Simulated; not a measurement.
The calculation used an electronic-structure code, DFT PBE, scalar-relativistic, plane waves, PAW, and for the lanthanide a 4f-in-core norm-conserving potential. Settings: cutoff 690 eV, Γ-centred meshes spaced at most about 0.3 Å⁻¹, and about 0.25 Å⁻¹ or finer for metals (2π included), Gaussian smearing. No spin polarisation.

Each guess is relaxed in cell and atoms at zero pressure, on a coarse mesh first where it starts far from rest and then on a converged one. The steps can't lower the symmetry of the start, but it can rise. Energies are static (0 K, no zero-point motion).

Two unrelaxed guesses for TmZn:

A.

```xyz
2
Lattice="0.0000 2.6996 2.6996 2.6996 0.0000 2.6996 2.6996 2.6996 0.0000" Properties=species:S:1:pos:R:3 pbc="T T T"
Tm    0.0000    0.0000    0.0000
Zn    2.6996    2.6996    2.6996
```

B.

```xyz
2
Lattice="3.5018 0.0000 0.0000 0.0000 3.5018 0.0000 0.0000 0.0000 3.5018" Properties=species:S:1:pos:R:3 pbc="T T T"
Tm    0.0000    0.0000    0.0000
Zn    1.7509    1.7509    1.7509
```

Question: Where do they end, and which end is lower?

Answer: B ends lower, by 0.32 eV/atom. A: Fm-3m at 19.7 Å³/atom → Fm-3m (rock salt type) at 24.6 Å³/atom; B: Pm-3m at 21.5 Å³/atom → Pm-3m (caesium chloride type) at 21.6 Å³/atom. Counting all near atoms (those within 1.25 times the shortest distance at each site; a plus sign parts nearer from farther groups), the end of A has Tm 6, Zn 6 and the end of B has Tm 8+6, Zn 8+6. End of A. Conventional cell: a = 5.820 Å. Around Tm lie 6 Zn at 2.91 Å and 12 Tm at 4.12 Å; Zn has 6 Tm at 2.91 Å. End of B. Conventional cell: a = 3.510 Å. Tm has 8 Zn at 3.04 Å and 6 Tm at 3.51 Å; around Zn lie 8 Tm at 3.04 Å and 6 Zn at 3.51 Å.

Ends held by symmetry can be saddle points.

The lanthanide is trivalent by construction, without f bands, f moments or other valences.
